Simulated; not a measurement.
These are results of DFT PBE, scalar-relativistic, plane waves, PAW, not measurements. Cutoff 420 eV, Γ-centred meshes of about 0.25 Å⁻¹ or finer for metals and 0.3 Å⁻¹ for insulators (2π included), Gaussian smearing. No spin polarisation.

These are static total energies at zero pressure.

Two forms of Cd4Sb2O were relaxed alike.

A.

```
CELL_PARAMETERS angstrom
-3.20949 3.20949 4.18528
3.20949 -3.20949 4.18528
3.20949 3.20949 -4.18528
ATOMIC_POSITIONS crystal
Cd 0.25082 0.74918 0.00000
Cd 0.74918 0.74918 0.49837
Cd 0.25082 0.25082 0.50163
Cd 0.74918 0.25082 0.00000
Sb 0.75000 0.25000 0.50000
Sb 0.25000 0.75000 0.50000
O 0.00000 0.00000 0.00000
```

B.

```
CELL_PARAMETERS angstrom
3.32578 0.00000 0.00000
-1.66289 2.88021 0.00000
0.00000 0.00000 16.62464
ATOMIC_POSITIONS crystal
Cd 0.66667 0.33333 0.08868
Cd 0.66667 0.33333 0.91163
Cd 0.66667 0.33333 0.58745
Cd 0.66667 0.33333 0.41269
Sb 0.33333 0.66667 0.24059
Sb 0.00000 0.00000 0.75801
O 0.00000 0.00000 0.00005
```

Problem. Which form is favoured at zero pressure, and by what margin per atom?

Solution. B is lower, by 19 meV/atom. A has space group I4/mmm (No. 139), 24.6 Å³/atom and no gap on its mesh; B has space group P3m1 (No. 156), 22.7 Å³/atom and no gap. Counting Cd or Sb atoms around O (for each partner element, those within 1.25 times its shortest distance or 1.15 times the sum of covalent radii, where it is the nearest in units of that sum or under 1.3), A has O 4 and B has O 6. The denser one is the lower, and pressure would at first widen the difference. Both come from trial cells of a structure search, whose lowest cell (I4/mmm, 24.5 Å³/atom) lies 50 meV/atom below the lower of the two.

For metals, differences of a few meV/atom aren't resolved. These runs have no spin–orbit coupling, which can matter for Sb. Cells relaxed within their symmetry can be saddle points. Some types were kept out of the candidates beforehand, so the set may lack a known form.

Time and hardware: 3 of the runs behind this (PBE cell relaxation; inputs of 7 atoms) needed 2.8 to 5 min of wall time each, on one thread of Arm Neoverse V2. Launch command: `dft run input.yaml --threads 1 --pin off --max-ram 2560MiB --backend cpu --events-out ev --progress --plain --runs-dir out`. The hosts were shared, and the program was a development build.
